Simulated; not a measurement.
Level of theory: DFT PBE, scalar-relativistic, plane waves, PAW. Settings: cutoff 420 eV, Γ-centred meshes spaced at most about 0.3 Å⁻¹, and about 0.25 Å⁻¹ or finer for metals (2π included), Gaussian smearing. No spin polarisation.

Formation energies are uncorrected and refer to the elements' standard structures at the same level (O₂ as a molecule).

All energies are static (0 K, no zero-point motion). The comparison covers the computed candidates alone. An odd number of electrons in the primitive cell allows no gap without spin; a larger cell or a magnetic state could open one. The cell is a metal run without spin; a magnetic state may lie lower. No Hubbard U is applied to the 3d shell of Cu.

A search for Cu3O2 gave 7 distinct relaxed structures, 1 of them from databases. Coordination counts O atoms around Cu (those within 1.25 times the shortest such distance or 1.15 times the sum of covalent radii; a slash parts the counts of unlike sites). Cells relaxed within their symmetry can be saddle points.

Question: What is the best candidate for Cu3O2?

Answer: The one with space group R-3m (No. 166), reached from: Ni3S2 type (R32), changed on relaxing. It has a = 5.926 Å, c = 6.587 Å, 13.4 Å³/atom, no gap on the mesh. Cu is surrounded by 2 O at 1.82 Å; O is surrounded by 3 Cu at 1.82 Å. Its energy over the elements is −0.39 eV/atom. A negative formation energy is needed for stability but isn't enough: competing phases decide. It is an invented cell; the lowest one relaxed from a database has space group I4/mmm (No. 139) and lies 85 meV/atom higher.

```
CELL_PARAMETERS angstrom
2.96300 1.71069 2.19579
-2.96300 1.71069 2.19579
0.00000 -3.42138 2.19579
ATOMIC_POSITIONS crystal
Cu 0.50000 0.00000 0.00000
Cu 0.00000 0.50000 0.00000
Cu 0.00000 0.00000 0.50000
O 0.26297 0.26297 0.26297
O 0.73703 0.73703 0.73703
```

Question: How much higher is the P-3m1 structure with 10.3 Å³/atom and coordination Cu 3/6 (reached from: anti-A-type sesquioxide type (P-3m1))?

Answer: 165 meV/atom. It has no gap on its mesh.

Question: How much higher is the R-3m structure with 10.3 Å³/atom and coordination Cu 3/6 (reached from: anti-tetradymite type (R-3m))?

Answer: 133 meV/atom. It has the anti-tetradymite type. It has no gap on its mesh.

Some types were kept out of the candidates beforehand, so the set may lack a known form.
